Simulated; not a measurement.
Runs of the program on CuO. It takes space group F-43m (No. 216, cubic). The conventional cell has a = 4.655 Å, b = 4.655 Å, c = 4.655 Å, α = 90.00°, β = 90.00°, γ = 90.00°. Around Cu (site symmetry -43m) lie 4 O at 2.02 Å. O (site symmetry -43m) is surrounded by 4 Cu at 2.02 Å. Measurements of this composition are mostly on another form, of space group No. 15.

```tsv
task	level	U	cell	k mesh	cutoff (eV)	atoms under strain	points for each segment of the path	hubbard projectors	double counting	mesh quality	gap on the mesh (eV)	pressure (GPa)	relaxed volume (Å³/atom)
relaxation of cell and atoms	PBE	-	relaxed	10 × 10 × 10	420	-	-	-	-	not flagged	none	0.0	(b)
elastic constants	r2SCAN	-	as given	8 × 8 × 8	500	relaxed	-	-	-	not flagged	none	-15.0	-
band structure	PBEsol	-	as given	10 × 10 × 10	420	-	14	-	-	not flagged	none	-15.6	-
relaxation of cell and atoms	r2SCAN+U	Cu d U = 5.3 eV	relaxed	10 × 10 × 10	500	-	-	ortho-atomic (the default)	fll (the default)	not flagged	none	0.0	11.33
relaxation of cell and atoms	LDA	-	relaxed	10 × 10 × 10	420	-	-	-	-	not flagged	none	0.0	10.59
single point	PBE	-	as given	10 × 10 × 10	500	-	-	-	-	not flagged	none	-9.6	-
relaxation of cell and atoms	PBEsol+U	Cu d U = 5.3 eV	relaxed	10 × 10 × 10	420	-	-	ortho-atomic (the default)	fll (the default)	not flagged	none	0.0	11.23
band structure	LDA+U	Cu d U = 4.5 eV	as given	10 × 10 × 10	420	-	14	ortho-atomic (the default)	fll (the default)	not flagged	none	-18.2	-
single point	PBE	-	as given	6 × 6 × 6	420	-	-	-	-	coarse	none	(a)	-
relaxation of cell and atoms	r2SCAN	-	relaxed	10 × 10 × 10	500	-	-	-	-	not flagged	none	0.0	11.12
density of states	PBE	-	as given	10 × 10 × 10	420	-	-	-	-	not flagged	none	-9.6	-
elastic constants	PBEsol	-	as given	8 × 8 × 8	420	relaxed	-	-	-	not flagged	none	-15.7	-
```

Alike in all rows: potentials or basis built-in PAW; no spin polarisation; smearing fermi-dirac 0.05 eV.

Q: Fill in the values left out.

A: (a) -9.5; (b) 11.58.

Caveats: some runs use coarse meshes; an odd number of electrons without spin polarisation forces a metal; a magnetic or distorted state may lie lower; the run has no spin polarisation; semilocal functionals often make such compounds metallic where correlation or magnetic order opens a gap, which also shifts bond lengths (some runs); the PAW data sets come from PBE, with cores solved anew for the run's functional, which leaves a small shift of forces and pressure (some runs); the plane-wave basis is chosen anew once the cell has moved, so the energies of steps on either side of that aren't comparable (some runs); U without spin polarisation on a metal has little footing (some runs).

A gap of «none» marks a metal or a gap under the smearing width.

Time and hardware: 12 timed runs behind this (inputs of 2 atoms) took 0.73 to 34 s of wall time each (median 10 s), on 2 threads of Arm Neoverse V1. Of these: PBE single point (2 runs), 0.73 to 1.9 s each; LDA+U band structure, 3.8 s; LDA cell relaxation, 10 s; PBEsol+U cell relaxation, 13 s; r2SCAN+U cell relaxation, 16 s; r2SCAN elastic-constant run, 34 s. Launch command: `dft run input.yaml --threads 2 --pin off --max-ram 5632MiB --backend cpu --events-out ev --progress --plain --runs-dir out`. This isn't a like-for-like benchmark. The hosts were shared, and the program was a development build.
